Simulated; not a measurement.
CsI (rocksalt): the band gap by level of theory

All numbers come from an electronic-structure code. The cell comes from a prototype generator: it can be a known phase or a hypothetical one. No magnetic order is allowed.

Rocksalt CsI, relaxed with r2SCAN. Space group Fm-3m (No. 225), cubic; conventional cell a = 7.786 Å, 59.01 Å³ an atom. Cs is surrounded by 6 I at 3.89 Å; I is surrounded by 6 Cs at 3.89 Å.

```yaml
crystal:
  lattice:
    - [0.00000, 3.89321, 3.89321]
    - [3.89321, 0.00000, 3.89321]
    - [3.89321, 3.89321, 0.00000]
  atoms:
    - { symbol: Cs, position: [0.00000, 0.00000, 0.00000] }
    - { symbol: I, position: [0.50000, 0.50000, 0.50000] }
```

Relaxed lattice by functional, symmetry kept:
```
functional  k mesh  a (Å)  volume (Å³/atom)
       PBE   6×6×6  7.842             60.28
    r2SCAN   6×6×6  7.786             59.01
    PBEsol   6×6×6  7.642             55.80
       LDA   6×6×6  7.461             51.91
     HSE06   4×4×4  7.817             59.70
```

Band edges at fixed r2SCAN geometry:
```json
{"level": "LDA", "k mesh": "6×6×6", "gap (eV)": "3.56", "kind": "direct", "edges": "Γ", "least direct gap (eV)": "3.56", "rough cost": "2.7 core-seconds"}
{"level": "PBE", "k mesh": "6×6×6", "gap (eV)": "3.92", "kind": "direct", "edges": "Γ", "least direct gap (eV)": "3.92", "rough cost": "5 core-seconds"}
{"level": "PBE+SOC", "k mesh": "6×6×6", "gap (eV)": "3.61", "kind": "direct", "edges": "Γ", "least direct gap (eV)": "3.61", "rough cost": "18 core-seconds"}
{"level": "r2SCAN", "k mesh": "6×6×6", "gap (eV)": "4.48", "kind": "direct", "edges": "Γ", "least direct gap (eV)": "4.48", "rough cost": "8 core-seconds"}
{"level": "r2SCANh", "k mesh": "4×4×4", "gap (eV)": "5.02", "kind": "direct", "edges": "Γ", "least direct gap (eV)": "5.02", "rough cost": "2.3 core-minutes"}
{"level": "HSE06", "k mesh": "4×4×4", "gap (eV)": "4.89", "kind": "direct", "edges": "Γ", "least direct gap (eV)": "4.89", "rough cost": "100 core-seconds"}
{"level": "HSE06+SOC", "k mesh": "4×4×4", "gap (eV)": "4.55", "kind": "direct", "edges": "Γ", "least direct gap (eV)": "4.55", "rough cost": "9 core-minutes"}
{"level": "DDH-PBE0", "k mesh": "4×4×4", "gap (eV)": "6.37", "kind": "direct", "edges": "Γ", "least direct gap (eV)": "6.37", "rough cost": "2.2 core-minutes"}
{"level": "PBE0", "k mesh": "4×4×4", "gap (eV)": "5.59", "kind": "direct", "edges": "Γ", "least direct gap (eV)": "5.59", "rough cost": "100 core-seconds"}
{"level": "G0W0@PBE (352 empty bands, 120 eV, 4×4×4)", "k mesh": "4×4×4", "gap (eV)": "6.00", "kind": "–", "edges": "Γ (mesh)", "least direct gap (eV)": "–", "rough cost": "3 core-minutes"}
{"level": "G0W0@PBE (874 empty bands, 220 eV, 4×4×4)", "k mesh": "4×4×4", "gap (eV)": "6.08", "kind": "–", "edges": "Γ (mesh)", "least direct gap (eV)": "–", "rough cost": "30 core-minutes"}
```
PBE: smearing of 0.02 eV; the others have fixed occupations.
Wave cutoffs: 420 eV, 500 eV (r2SCAN, r2SCANh).
The G0W0 gap is PBE's gap over the path plus the quasiparticle shift read on the mesh. No extrapolation in bands, cutoff or mesh was made for G0W0.
Costs come from shared machines and give only the order; PBE's includes the band path.

HSE06 gives a direct gap of 4.89 eV at Γ. Spin-orbit coupling changes the PBE gap by -0.31 eV, to 3.61 eV; at Γ the threefold valence level splits into a fourfold and a twofold level 1.00 eV apart, the fourfold one on top. Spin-orbit coupling changes the HSE06 gap by -0.34 eV, to 4.55 eV; at Γ the threefold valence level splits into a fourfold and a twofold level 1.06 eV apart, the fourfold one on top.

Taking G0W0@PBE (874 empty bands, 220 eV, 4×4×4), 6.08 eV, as the yardstick (a computed one, not at the basis limit), DDH-PBE0 comes nearest, +0.29 eV off, at about 17 times r2SCAN's cost; G0W0 itself took about 250 times r2SCAN's cost. The others: PBE0 -0.49, r2SCANh -1.06, HSE06 -1.19, r2SCAN -1.60, PBE -2.16, LDA -2.52 eV. The yardstick's own error is a tenth of an eV or more. r2SCAN covers 57 % of the step from PBE to HSE06, while HSE06 needs about 13 times r2SCAN's cost (on a coarser mesh). Spin-orbit coupling moves the least or the direct gap by up to 0.34 eV, so it has to be included where a tenth of an eV counts. Among these functionals the gap stays direct.

On the PBEsol cell (a = 7.642 Å), with PBEsol: The optical mode at Γ lies at 62 cm⁻¹ without the longitudinal term. With the long-range field the highest mode reaches 85 cm⁻¹. ε∞: 2.87 in all directions. With the ions relaxed, ε⁰ is 5.5 in all directions. Born charges, averaged over directions: Cs +1.22, I -1.22 e.

Only the levels marked +SOC include spin-orbit coupling.

The meshes of the hybrids are coarse, so their gaps aren't converged to the digits shown.
